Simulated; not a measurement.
# zincblende-structured LaN

Level of theory: DFT, PBE, scalar-relativistic, no spin polarisation; plane waves to 420 eV with PAW datasets, 10×10×10 k-mesh, Gaussian smearing of 0.05 eV. The datasets are the program's generated set soft_2.

```
La N
1.0
     0.00000    2.80646    2.80646
     2.80646    0.00000    2.80646
     2.80646    2.80646    0.00000
La N
1 1
Direct
  0.00000 0.00000 0.00000
  0.25000 0.25000 0.25000
```

This is a trial structure; measured cells of the compound in the Crystallography Open Database are in space group Fm-3m (rock salt).

The run above is the reference. The same cell was run again with other input settings; several of them aren't fit for production, so the rows show the settings' effect and aren't properties of the material.

| keys changed | outcome | ΔE (meV/atom) | P (GPa) | gap on the mesh (eV) | cell moment (μB) | largest force component (eV/Å) | SCF iterations | rough core-seconds | new warnings |
| --- | --- | --- | --- | --- | --- | --- | --- | --- | --- |
| none (reference) | converged | 0.0 | 0.0 | 1.17 | – | 0.000 | – | – | – |
| kpoints.mp_grid.grid: [10, 10, 10] → [8, 8, 8] | converged | 0.0 | 0.0 | 1.17 | – | 0.000 | 6 | 4 | – |
| scf.eigensolver.kind: "davidson" | converged | 0.0 | 0.0 | 1.17 | – | 0.000 | 6 | 5 | – |

These changes also left energy (to 0.1 meV/atom), pressure, gap, moment and forces as in the reference: scf.eigensolver.kind: "davidson"; basis.precision: "f64" | scf.occupations.method: "gaussian" → "fermi_dirac"; accuracy: "medium"; scf.n_extra_bands: 4.

ΔE is the energy with the smearing extrapolated to zero. It is left out where the change alters the Hamiltonian or the spin treatment. The varied runs start from atomic densities (corrected by the program's trained start where that serves), with the default search for lower states unless a row changes it.

Question: What happens with these changes: hamiltonian.xc: "pbe" → "rpbe"?

Answer: outcome converged, P (GPa) 1.9, gap on the mesh (eV) 1.32, largest force component (eV/Å) 0.000, SCF iterations 6, rough core-seconds 6.

Changing scf.eigensolver.kind only steers the path to self-consistency, so the energy stays within 0.5 meV/atom.

1 further run (cut off, refused for memory, with changed atoms or starts, or in doubt) is left out.

Of the reference: Semilocal functionals underestimate band gaps, commonly by a third or more. Spin–orbit coupling, which matters for such heavy elements, is left out.

Hardware for the timed runs behind this: 2 threads of Arm Neoverse N1. The hosts were shared with other jobs. The program was a development build.
